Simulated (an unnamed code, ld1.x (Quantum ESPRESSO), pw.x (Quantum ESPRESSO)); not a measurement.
From atom to crystal: PAW potential for samarium

Sm, PAW, made with ld1.x (Quantum ESPRESSO) 7.5 (PBE, scalar-relativistic). Core [Kr] 4d10, reference 4f6 5s2 5p6 5d0 6s2 6p0. Waves: 5s (bound): rcut 2.20, rcutus 2.90 bohr; 6s (bound): rcut 2.20, rcutus 2.90 bohr; 5p (bound): rcut 2.20, rcutus 2.75 bohr; 6p (bound, empty): rcut 2.20, rcutus 2.75 bohr; 5d (bound, empty): rcut 3.00, rcutus 4.10 bohr; 5d channel at 1.7 Ry: rcut 3.00, rcutus 4.10 bohr; 4f (bound): rcut 1.40, rcutus 1.50 bohr; 4f channel at 1.45 Ry: rcut 1.40, rcutus 1.50 bohr. Local part: all-electron potential smoothed inside 3.40 bohr (lloc = -1). Core correction: Bessel-smoothed model core inside 1.05 bohr. Augmentation charge: PSQ, radius 1.15 bohr.

Atomic tests: cutoffs needed: 70 Ry and 100 Ry (the cutoffs (Ry, on a coarse ladder) from which the occupation-weighted sum of valence levels, in a spherical-Bessel basis at the reference potential, stays within 10 and 1 mRy of its value at 400 Ry); ghost test: no extra level below or beside the all-electron valence levels (s, p, d, f tested) (spherical-Bessel basis up to 400 Ry, 20 bohr box); configuration tests: test run stopped at test 1 of 7 (negative rho).

Crystal test: sc Sm in pw.x 7.5, no spin, 12³ k-points, Fermi–Dirac smearing 0.01 Ry, cutoffs 120/900 Ry. The lattice is a test structure that the element need not adopt, and mesh and smearing are coarse. Spin polarisation and strong correlation are left out, which matters for this element.

pw.x input:

```
&control
  calculation='scf', prefix='x', pseudo_dir='./', outdir='./tmp', tstress=.true., disk_io='none'
/
&system
  ibrav=0, nat=1, ntyp=1, ecutwfc=120, ecutrho=900, nbnd=16,
  occupations='smearing', smearing='fd', degauss=0.01
/
&electrons
  conv_thr=1e-09, mixing_beta=0.4, electron_maxstep=70
/
ATOMIC_SPECIES
Sm 1.0 Sm.UPF
CELL_PARAMETERS angstrom
  2.62229351 0.00000000 0.00000000
  0.00000000 2.62229351 0.00000000
  0.00000000 0.00000000 2.62229351
ATOMIC_POSITIONS crystal
Sm 0.0000 0.0000 0.0000
K_POINTS automatic
12 12 12 0 0 0
```

```bash
pw.x < Sm.scf.in > Sm.scf.out
```

**Question.** How does the run end?

**Answer.** Failed: no self-consistency to 1e-9 Ry within 70 iterations. The largest radius (4.10 bohr) exceeds half the bond length (2.48 bohr), so the spheres overlap, which is one possible source of error among others. Atomic configuration tests: test run stopped at test 1 of 7 (negative rho). The log shows:

```
     scf convergence threshold =      1.0E-09
     Exchange-correlation= SLA  PW   PBX  PBC
     number of k points=    84  Fermi-Dirac smearing, width (Ry)=  0.0100
     iteration #  1     ecut=   120.00 Ry     beta= 0.40
     negative rho (up, down):  3.366E-02 0.000E+00
     total energy              =    -602.06932225 Ry
     estimated scf accuracy    <       4.85466692 Ry
     iteration #  2     ecut=   120.00 Ry     beta= 0.40
     negative rho (up, down):  2.058E-01 0.000E+00
     total energy              =    -605.05113821 Ry
     estimated scf accuracy    <      26.04677789 Ry
     iteration #  3     ecut=   120.00 Ry     beta= 0.40
     negative rho (up, down):  5.273E+00 0.000E+00
     total energy              =    -597.96280871 Ry
     estimated scf accuracy    <      20.76795155 Ry
     iteration #  4     ecut=   120.00 Ry     beta= 0.40
     negative rho (up, down):  1.845E+00 0.000E+00
     total energy              =    -606.51959535 Ry
     estimated scf accuracy    <     196.91047243 Ry
     [... 62 iterations left out ...]
     iteration # 67     ecut=   120.00 Ry     beta= 0.40
     negative rho (up, down):  1.080E+00 0.000E+00
     total energy              =    -604.09623861 Ry
     estimated scf accuracy    <      24.26348978 Ry
     iteration # 68     ecut=   120.00 Ry     beta= 0.40
     negative rho (up, down):  1.493E+00 0.000E+00
     total energy              =    -604.02931352 Ry
     estimated scf accuracy    <       1.93128798 Ry
     iteration # 69     ecut=   120.00 Ry     beta= 0.40
     negative rho (up, down):  9.887E-01 0.000E+00
     total energy              =    -602.79222246 Ry
     estimated scf accuracy    <    2432.21585241 Ry
     iteration # 70     ecut=   120.00 Ry     beta= 0.40
     negative rho (up, down):  9.718E-01 0.000E+00
     total energy              =    -604.09918989 Ry
     estimated scf accuracy    <     255.30115071 Ry
     convergence NOT achieved after  70 iterations: stopping
     Message from routine punch:
     Nothing written, as per user request (disk_io='none')
```
